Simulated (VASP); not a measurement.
Write the native input for VASP 6.6.1 that does the following.

* Task: single point
* Functional: revPBE
* Potentials or basis: VASP PAW PBE potentials, release 64 (Ni)
* Cutoff: 520 eV
* k mesh: 16 × 16 × 5
* Occupations: fermi-dirac, width 0.1 eV
* Spin: no spin polarisation
* Dipole correction: no
* Further INCAR settings: ALGO = Fast; EDIFF = 1e-06; NBANDS = 28

The structure of Ni lies in POSCAR:

```
Ni
1.0
    2.4325214619      0.0000000000      0.0000000000
   -1.2162607309      2.1066253812      0.0000000000
    0.0000000000      0.0000000000      7.9699492232
Ni
4
Direct
    0.0000000000      0.0000000000      0.0000000000
    0.0000000000      0.0000000000      0.5000000000
    0.3333333333      0.6666666667      0.2500000000
    0.6666666667      0.3333333333      0.7500000000
```

This isn't the form of Ni at room conditions, which is fcc.

These files were run (other wordings do the same):

INCAR

```
PREC     = Accurate       # precision mode
ENCUT    = 520            # plane-wave cutoff, eV
EDIFF    = 1E-6           # SCF threshold, eV
ISMEAR   = -1             # smearing method
SIGMA    = 0.1            # smearing width, eV
LREAL    = F              # projectors in reciprocal space
LASPH    = T              # aspherical terms in the spheres
NELM     = 100            # most SCF steps
ALGO     = Fast           # electronic algorithm
ISIF     = 2              # what is computed and relaxed
LWAVE    = F              # write WAVECAR
LCHARG   = F              # write CHGCAR
GGA      = RE             # functional
NBANDS   = 28             # bands
```

KPOINTS

```
Automatic mesh
0
Gamma
  16 16 5
```

Potentials or basis: VASP PAW PBE potentials, release 64 (Ni).

Command:

```bash
$ cat potpaw_PBE.64/Ni/POTCAR > POTCAR
$ mpirun -np 1 vasp_std > vasp.out
```

It gave:

```json
{
  "Pressure": "18.9 GPa",
  "Band gap on the k mesh": "none (metal or under the smearing width)"
}
```

Caveat: so large a pressure means that the cell lies far from this level's equilibrium, or that cutoff or potentials fall short; the potentials were made for another functional, which shifts forces and pressure; the run has no spin polarisation.

It took 110 s on 1 thread of Intel(R) Xeon(R) Platinum 8488C (Sapphire Rapids), on a shared host, peak memory 0.2 GiB.
